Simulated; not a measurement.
## A series in temperature on Sc3Al

Harmonic vibrational free energy, entropy and heat capacity at constant volume, per atom, from the force constants of a q mesh, imaginary modes left out; plane waves with PAW datasets, Gamma-centred k mesh. The results are calculated, by an electronic-structure code.

Structure of every row (space group P4/mmm, No. 123):
```
CELL_PARAMETERS angstrom
3.23170 0.00000 0.00000
0.00000 3.23170 0.00000
0.00000 0.00000 8.53850
ATOMIC_POSITIONS crystal
Sc 0.00000 0.00000 0.72240
Sc 0.50000 0.50000 0.00000
Sc 0.00000 0.00000 0.27760
Al 0.50000 0.50000 0.50000
```

Settings of every row: functional PBE; dispersion none; spin none; wave cutoff 420 eV; k mesh 14x14x6; occupations fermi dirac; smearing width 0.15 eV; pressure 0 GPa; phonon method linear response; q mesh 2x2x1.

Limits: coarse q mesh; metal sensitive to the k mesh; the cell comes from a prototype or a list of computed structures and needn't be the stable phase.

| row | temperature (K) | phonon heat capacity (kB/atom) | phonon entropy (kB/atom) | phonon free energy (meV/atom) |
| --- | --- | --- | --- | --- |
| 1 | 200 | 2.6 | 2.706 | 12.5 |
| 2 | 300 | 2.81 | 3.808 | -15.8 |
| 3 | 400 | ? | ? | ? |
| 4 | 500 | 2.929 | 5.278 | -95.1 |
| 5 | 600 | 2.95 | 5.814 | -142.9 |
| 6 | 700 | 2.963 | 6.27 | -195.1 |
| 7 | 800 | 2.972 | 6.667 | -250.8 |
| 8 | 900 | 2.978 | 7.017 | -309.8 |
| 9 | 1000 | 2.982 | 7.331 | -371.7 |

Question: what phonon heat capacity and phonon entropy should row 3 give?

Worked fit of phonon heat capacity. At high temperature a harmonic heat capacity falls short of its limit by a term in 1/T², so take t = (100 K / T)². The shown rows have t = 0.25, 0.11111, 0.04, 0.02778, 0.02041, 0.01562, 0.01235, 0.01. Least squares give phonon heat capacity = 2.9997 − 1.7975 × t + 0.795 × t² kB/atom; a straight line predicts inner rows, each left out in turn, worse (root mean square 0.0044 against 0.00058 kB/atom). All shown rows lie on it to the printed digit. The constant, 2.9997 kB/atom, is to be held against the harmonic limit of 3 k_B an atom. The withheld row has t = 0.0625, so the fit gives 2.9997 − 1.7975 × (0.0625) + 0.795 × (0.0625)² = 2.890 kB/atom.

The calculation gave 2.891 kB/atom. The fit lies 0.001 kB/atom (0.26 % of the column's range) below it, one unit of the last digit.

Worked fit of phonon entropy. Entropy rises as the heat capacity times the change of ln T, so take t = ln(T / 300 K). The shown rows have t = -0.4055, 0, 0.5108, 0.6931, 0.8473, 0.9808, 1.0986, 1.204. Least squares give phonon entropy = 3.8201 + 2.80214 × t + 0.09883 × t² kB/atom; a straight line predicts inner rows, each left out in turn, worse (root mean square 0.025 against 0.0085 kB/atom). The rows lie off it by 0.006, -0.012, 0.001, 0.004, 0.005, 0.003, -0.001, -0.006 (root mean square 0.0058 kB/atom), a smooth pattern that one more power would take up: the form is only approximate. The slope at t = 0, 2.8 kB/atom, estimates the heat capacity at 300 K. The withheld row has t = 0.2877, so the fit gives 3.8201 + 2.80214 × (0.2877) + 0.09883 × (0.2877)² = 4.634 kB/atom.

The calculation gave 4.629 kB/atom. The fit lies 0.005 kB/atom (0.11 % of the column's range) above it; its largest miss of a shown row is 0.012 kB/atom.

The other values of row 3: phonon free energy -52.3 meV/atom.

Run time: the PBE phonon run behind this took 14 min of wall time on one thread of AMD EPYC 7R43 (Zen 3), with a peak memory of 1.6 GiB. Command: `dft run input.yaml --threads 1 --pin off --max-ram 2560MiB --backend cpu --events-out ev --progress --plain --runs-dir out`. The host was shared, and the program was a development build.
